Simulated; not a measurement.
## What a trial cell of TaBeSe relaxes into

These are results of DFT PBE, scalar-relativistic, plane waves, PAW, not measurements. Cutoff 420 eV, Γ-centred k mesh, Gaussian smearing, no spin polarisation in the final step.

TaBeSe was placed on the sites of a reported LiBeAs cell (P4/nmm, No. 129), with Ta in place of Li, Se in place of As, at a guessed volume.

```
Ta Be Se
1.0
     4.03210    0.00000    0.00000
     0.00000    4.03210    0.00000
     0.00000    0.00000    6.68862
Ta Be Se
2 2 2
Direct
  0.00000 0.50000 0.35300
  0.50000 0.00000 0.64700
  0.00000 0.00000 0.00000
  0.50000 0.50000 0.00000
  0.00000 0.50000 0.77830
  0.50000 0.00000 0.22170
```

Steps on the 4×4×4 mesh (6 atoms). 9 of 9 steps are shown, and the free energy counts from the last. Trial steps that were taken back and renewals of the plane-wave basis can be among the rows.

| step | ΔF (meV/atom) | V (Å³/atom) | P (GPa) | largest force component (eV/Å) |
| --- | --- | --- | --- | --- |
| 1 | 304.1 | 18.12 | -17.16 | 1.228 |
| 2 | 61.4 | 15.76 | -6.30 | 0.162 |
| 3 | 31.4 | 14.52 | 2.48 | 0.455 |
| 4 | 24.4 | 14.63 | 0.34 | 0.094 |
| 5 | 8.8 | 14.58 | 0.47 | 0.125 |
| 6 | 7.8 | 14.61 | 1.30 | 0.653 |
| 7 | 2.2 | 14.95 | -1.55 | 0.226 |
| 8 | -0.3 | 14.79 | 0.08 | 0.028 |
| 9 | 0.0 | 14.79 | 0.07 | 0.028 |

Steps on the 6×6×4 mesh (6 atoms). 12 of 24 steps are shown, and the free energy counts from the last.

```tsv
step	ΔF (meV/atom)	V (Å³/atom)	P (GPa)	largest force component (eV/Å)
1	308.7	14.79	0.53	0.408
3	303.6	14.95	0.01	0.027
5	276.5	15.25	0.21	0.247
7	184.3	15.51	0.87	0.326
9	128.0	15.86	1.51	0.022
11	97.1	16.22	0.65	0.331
14	90.8	16.34	-0.45	0.151
16	90.3	16.28	0.25	0.050
18	45.8	16.30	2.83	0.015
20	7.0	16.98	1.10	0.101
22	1.1	17.63	0.90	0.187
24	0.0	17.63	0.12	0.012
```

A final relaxation ran on a 12×12×4 mesh. The relaxed crystal, P4/nmm (No. 129):

```
Ta Be Se
1.0
     3.11631    0.00000    0.00000
     0.00000    3.11631    0.00000
     0.00000    0.00000   10.90652
Ta Be Se
2 2 2
Direct
  0.00000 0.50000 0.39794
  0.50000 0.00000 0.60206
  0.00000 0.00000 0.00000
  0.50000 0.50000 0.00000
  0.00000 0.50000 0.73630
  0.50000 0.00000 0.26370
```

```json
{"Volume per atom": "17.7 Å³", "Density": "8.4 g/cm³", "Energy over the elements": "0.13 eV/atom", "Gap on the 12×12×4 mesh": "0 eV (a metal)"}
```

Energies over the elements count from the elements' standard structures at the same level, with no empirical corrections.

The final run used a 12×12×4 mesh on its 6-atom cell and 0.10 eV smearing. For metals, differences of a few meV/atom aren't resolved. No dispersion correction is applied, so the spacing between layers, chains or molecules is poorly fixed, and with it the volume and density. Spin–orbit coupling is left out.

Symmetry constrained the relaxation, so the result can be a saddle point.

Cost: 4 runs of about 5.6 core-minutes in all, on Arm Neoverse V2 (shared hosts).